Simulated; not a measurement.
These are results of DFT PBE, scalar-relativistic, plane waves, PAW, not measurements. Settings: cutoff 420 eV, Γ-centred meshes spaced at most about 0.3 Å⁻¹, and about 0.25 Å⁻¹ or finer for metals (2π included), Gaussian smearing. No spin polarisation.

Each guess is relaxed in cell and atoms at zero pressure, on a coarse mesh first where it starts far from rest and then on a converged one. The steps can't lower the symmetry of the start, but it can rise. Energies are static (0 K, no zero-point motion).

Two unrelaxed guesses for Hf₂Sc₃N:

A.

```
Hf Sc N
1.0
     4.29402    0.00000    0.00000
     0.00000    4.29402    0.00000
     0.00000    0.00000    6.00696
Hf Sc N
2 3 1
Direct
  0.00000 0.00000 0.90399
  0.50000 0.50000 0.47454
  0.50000 0.00000 0.09445
  0.00000 0.50000 0.09445
  0.00000 0.00000 0.30560
  0.00000 0.00000 0.56777
```

B.

```
Hf Sc N
1.0
     4.13362    0.00000    0.00000
    -2.06681    3.57982    0.00000
     0.00000    0.00000    6.79905
Hf Sc N
2 3 1
Cartesian
  0.0000 0.0000 5.3878
  0.0000 0.0000 1.4113
  0.0000 2.3866 3.3995
  2.0668 1.1933 3.3995
  0.0000 0.0000 3.3995
  0.0000 0.0000 0.0000
```

Question: Do they relax into the same structure? If not, which is lower?

Answer: No. A ends lower, by 0.48 eV/atom. A: P4mm at 18.5 Å³/atom → P4mm at 26.9 Å³/atom; B: P6/mmm at 16.8 Å³/atom → P6/mmm at 33.7 Å³/atom. Counting Hf or Sc atoms around N (for each partner element, those within 1.25 times its shortest distance or 1.15 times the sum of covalent radii, where it is the nearest in units of that sum or under 1.3), the end of A and the end of B both have N 2. End of A. Conventional cell: a = 4.335 Å, c = 8.582 Å. Around Hf on its first site lie 1 N at 1.88 Å, 4 Sc at 3.36 Å and 1 Sc at 3.84 Å; Sc on a site of symmetry 2mm is surrounded by 6 Sc at 3.07 Å, 2 Hf at 3.16 Å and 2 Hf at 3.36 Å; N is surrounded by 1 Hf at 1.88 Å, 1 Sc at 1.96 Å and 4 Hf at 3.58 Å; 2 more sites not described. End of B. Conventional cell: a = 5.110 Å, c = 8.953 Å. Around Hf lie 1 N at 1.89 Å, 1 Sc at 2.58 Å and 1 Hf at 3.78 Å; Sc on a site of symmetry -6m2 is surrounded by 6 Sc at 2.95 Å; N is surrounded by 2 Hf at 1.89 Å; 1 more site not described.

Ends held by symmetry can be saddle points. Even the lowest of the cells shown lies +0.46 eV/atom against the elements. These runs have no spin–orbit coupling, which can matter for Hf. Some candidate types were left out of the draw beforehand, so a known form may be missing.
